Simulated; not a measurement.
An input:

```yaml
crystal:
  lattice:
    - [-1.5112292308, 1.5112292308, 1.5112292308]
    - [1.5112292308, -1.5112292308, 1.5112292308]
    - [1.5112292308, 1.5112292308, -1.5112292308]
  atoms:
    - { symbol: V, position: [0.0, 0.0, 0.0] }
hamiltonian:
  xc: rpbe
  pseudopotentials:
    kind: paw
    paw:
      V: "pseudopotentials/V.paw"
basis:
  ecutwfc: 420
  fft_grid_basis: typed
kpoints:
  mp_grid: { grid: [24, 24, 24], shift: [0, 0, 0] }
magnetization:
  spin_polarized: false
scf:
  occupations: { method: fermi_dirac, width: 0.1 }
```

and its output:

```
Engine: dft, aarch64-unknown-linux-gnu
Pseudopotentials: kind: paw
Pseudopotential: V, paw, valence charge 13, recommended cutoff 420 eV (normal) 
Functional definition: RPBE
  parameter kappa = 0.804
  parameter beta = 0.06672455060314922
  exchange = rpbe_x(kappa = kappa, mu = beta*pi^2/3)
  correlation = pbe_c(beta = beta)
Crystal: 1 atoms, lattice volume = 13.805 Å³
Basis set: ecut = 420 eV, 249 PW (Γ)
Bands: 11, of which v1, the nominal top of the filled ones, is band 7 counted from 1 (6 counted from 0)
Symmetry: 48 space group operations
Space group: Im-3m (ITA 229), of the structure as read, at distance tolerance 2.4e-5 Å
k-points: 413 of 13824
Non-local potential: V, projectors of the file, l = 0: 3, l = 1: 2, l = 2: 3, l = 3: 1
PAW form: soft (Blöchl's): semilocal exchange-correlation on the pseudo side does not see the compensation charge
PAW frozen core: V, regenerated for the run's functional, and the local potential with it (the file was generated under x = pbe(κ = 0.804, μ = 0.2195149727645171), c = pbe(β = 0.06672455060314922))
PAW one-centre angular grid: V, 590 points (default); XC on 64 Gauss nodes
Initial density: superposition of atomic densities (neutral atoms: chi_scale 0, normalization atom), corrected by the library's trained network
Initial wavefunctions: pseudopotential atomic-orbital guess
Functional: x = rpbe, c = pbe(β = 0.06672455060314922)
SCF iter   1: F=—  HF=-2916.853652 eV  |F-HF|=—  |Δ(HF+E_count)|=         —  Δρ=4.35e-3  dr2=8.70e-4  ethr=1.77e-3  ⟨swp⟩=4.0  Hψ=22851  notcnv=0
SCF iter   2: F=—  HF=-2916.853760 eV  |F-HF|=—  |Δ(HF+E_count)|=   1.08e-4  Δρ=2.18e-3  dr2=2.23e-4  ethr=6.69e-6  ⟨swp⟩=1.0  Hψ=7847  notcnv=0
SCF iter   3: F=—  HF=-2916.853895 eV  |F-HF|=—  |Δ(HF+E_count)|=   1.35e-4  Δρ=9.95e-4  dr2=1.10e-4  ethr=1.72e-6  ⟨swp⟩=2.3  Hψ=5733  notcnv=0
SCF iter   4: F=—  HF=-2916.853861 eV  |F-HF|=—  |Δ(HF+E_count)|=   3.34e-5  Δρ=4.28e-5  dr2=1.03e-7  ethr=8.44e-7  ⟨swp⟩=2.8  Hψ=7142  notcnv=0
SCF iter   5: F=—  HF=-2916.853859 eV  |F-HF|=—  |Δ(HF+E_count)|=   2.64e-6  Δρ=1.81e-5  dr2=3.04e-8  ethr=7.91e-10  ⟨swp⟩=2.0  Hψ=7223  notcnv=0
SCF iter   6: F=-2916.853859 eV  HF=-2916.853859 eV  |F-HF|=9.09e-13  |Δ(HF+E_count)|=   6.43e-9  Δρ=1.44e-6  dr2=8.07e-11  ethr=2.34e-10  ⟨swp⟩=1.0  Hψ=12908  notcnv=0
SCF 1 converged in 6 iterations: F = -2916.853859 eV  dr2 = 8.07e-11
SCF converged after 6 iterations
Free energy (F): -2916.853859 eV
Harris-Foulkes:  -2916.853859 eV  (|F-HF|=9.09e-13)
Internal energy: -2916.795597 eV  (E = F + TS)
E sigma→0 (E₀):  -2916.824728 eV
Entropy (-TS):   -0.058262 eV (-58.262 meV/atom)
Fermi energy:    16.193486 eV
--- Per-component energies (eV) ---
  E_band       = -149.885230
  E_kinetic    = 335.793234
  E_local      = -909.856042  (includes V_loc(G=0)·N_el)
  E_nonlocal   = -46.850199
  E_hartree    = 416.614409
  E_xc         = -130.511604
  E_vxc        = -165.154483  (∫ρ·V_xc dr)
  E_paw        = -1116.864788  (= ΣΔE_a)
  E_vpaw       = -197.046647  (= ΣTr[D̂ρ^β])
  E_aug_tail   = 0.000259  (compensation charges beyond the density's cutoff)
  E_ewald      = -1465.069015
  E_core_change = -0.051851  (= ΣΔE_core)
  E_smearing   = -0.058262  (= −TS)
  E_closure    = 0.000000  (closes the sum)
  Σ components = -2916.853859   (vs F -2916.853859, Δ=0.00e0)
```

Timing: a run of the calculation behind this took 1.5 s of wall time on 4 threads (processor not recorded). The program was a development build.
